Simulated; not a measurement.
```yaml
crystal:
  lattice:
    - [6.8186174934, 0.0, 0.0]
    - [0.0, 6.8186174934, 0.0]
    - [0.0, 0.0, 6.8186174934]
  atoms:
    - { symbol: Th, position: [0.0, 0.0, 0.0] }
    - { symbol: I, position: [0.5, 0.0, 0.0] }
    - { symbol: I, position: [0.0, 0.0, 0.5] }
    - { symbol: I, position: [0.0, 0.5, 0.0] }
basis:
  ecutwfc: 420
  ecutrho_ratio: 4
kpoints:
  mp_grid: { grid: [4, 4, 4] }
hamiltonian:
  xc: pbesol
scf:
  occupations: { method: gaussian, width: 0.05 }
output:
  forces: true
  stress: true
  eigenvalues: true
```

**Question.** What does this input ask for?

**Answer.** It asks for a single-point calculation of ThI3 with PBEsol (scalar-relativistic), a cutoff of 420 eV (density cutoff 4 times that), a Γ-centred 4×4×4 mesh and Gaussian smearing of 0.05 eV, without spin polarisation. Forces, stress and eigenvalues are wanted.

**Question.** How large is the problem?

**Answer.** 63 valence electrons, 6187 plane waves at Γ, 48 symmetry operations and 10 irreducible k-points; it took 9 SCF iterations in all.

Launched as:
```sh
dft run input.yaml --threads 4 --pin off --max-ram 4096MiB --backend cpu --events-out ev --progress --plain --runs-dir out
```

**Question.** About how long does the run take on 4 threads of Arm Neoverse N1 (shared host), and how much memory does it need?

**Answer.** About 5.3 s, with a peak of 0.74 GiB.

The start was a prototype's sites filled with these elements. The Crystallography Open Database lists the compound in space group Cccm, so this is a trial structure. The ideal cubic cell shuts out tilts of the octahedra, which such structures often take.
